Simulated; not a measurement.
**Property card for NaHf2N3**

Theory: DFT PBE, scalar-relativistic, plane waves, PAW.

Plane waves to 420 eV, a k mesh through Γ of 12×12×12 on the computed 6-atom cell and Gaussian smearing (0.10 eV); no spin polarisation.

The structure is relaxed at this level of theory with its symmetry kept, and needn't be the ground state of this composition.

```cif
data_structure
_symmetry_space_group_name_H-M 'P6/mmm'
_symmetry_Int_Tables_number 191
_cell_length_a 5.7315
_cell_length_b 5.7315
_cell_length_c 2.9096
_cell_angle_alpha 90.000
_cell_angle_beta 90.000
_cell_angle_gamma 120.000
_cell_volume 82.77
loop_
_atom_site_label
_atom_site_type_symbol
_atom_site_symmetry_multiplicity
_atom_site_Wyckoff_symbol
_atom_site_fract_x
_atom_site_fract_y
_atom_site_fract_z
_atom_site_occupancy
Na1 Na 1 a 0.00000 0.00000 0.00000 1
Hf1 Hf 2 c 0.33333 0.66667 0.00000 1
N1 N 3 g 0.50000 0.00000 0.50000 1
```

```json
{
  "Space group": "P6/mmm (No. 191)",
  "Volume per atom": "93.1 bohr³",
  "Formation energy from the elements' standard states (uncorrected)": "-1.141 eV/atom",
  "Kohn–Sham band gap": "none (metal)",
  "Density of states at the Fermi level": "0.7 states/eV per cell",
  "Orbital (Löwdin) character within 0.5 eV of the Fermi level": "N 2p 82 %, Hf 5d 10 %",
  "Bader charge by site (e)": "Na (1 in the cell) 0.82, Hf (2 in the cell) 2.23, N (3 in the cell) -1.76"
}
```

Spin-orbit coupling is left out, which matters for the bands of heavy elements.

The cell was found from a structure generator's guess, not taken from experiment. Löwdin shares on free-atom orbitals overweight diffuse shells.

Wall-clock times with 6 atoms in the input, where recorded: PBE cell relaxation, 14 s; PBE single point, 28 s. They ran on 4 threads of Arm Neoverse V2. Launch command: `dft run input.yaml --threads 4 --pin off --max-ram 8192MiB --backend cpu --events-out ev --progress --plain --runs-dir out`. Each time covers all that its run computed. The hosts were shared, so the times are rough. The program was a development build.
